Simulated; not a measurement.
# Notes on RbReO4

```
Rb Re O
1.0
     0.00000    5.76089    0.00000
     5.76089    0.00000    0.00000
     2.88044    2.88044   -6.40069
Rb Re O
2 2 8
Cartesian
  2.8804 1.4402 -1.6002
  5.7609 7.2011 -4.8005
  2.8804 4.3207 -4.8005
  5.7609 4.3207 -1.6002
  4.1548 5.0275 -5.8105
  5.0540 5.5950 -2.6102
  7.3670 3.6138 -5.8105
  6.4677 3.0464 -2.6102
  4.4866 3.6138 -0.5901
  3.5873 3.0464 -3.7905
  1.2743 5.0275 -0.5901
  2.1736 5.5950 -3.7905
```

Method: r2SCAN, no spin polarisation; PAW, plane waves to 500 eV, 5×5×5 Γ-centred mesh, fermi-dirac occupations (width 0.1 eV), atoms fixed.

(1) What is the formation energy?

(2) What does the stress say?

(3) Is there a gap, and of what kind?

(4) Which orbitals make up the band edges?

Origin: a known structure type with other elements, at an estimated volume, so it need not be a known compound. Caveats: no spin-orbit coupling, which can shift this gap by tenths of an eV; atoms or cell far from equilibrium.

Answers

(1) -2.01 eV an atom against the elements' usual phases (free molecules for gases, crystals otherwise, with no correction for O₂ or N₂), so it is bound against them; other compounds may still compete. Relaxing would lower it.

(2) The pressure is -6.1 GPa (compression positive), so with the atoms held at these fractions the cell would first shrink; the forces are large, so a full relaxation may end otherwise.

(3) The gap is 4.19 eV, direct at the points sampled.

(4) Within 0.7 eV of the edges, the states project mainly on O p (98 %) below the gap and on Re d (49 %) and O p (46 %) above it.

The run behind this (12 atoms in its input) took 2.5 min on one thread (processor not recorded). The program was a development build.
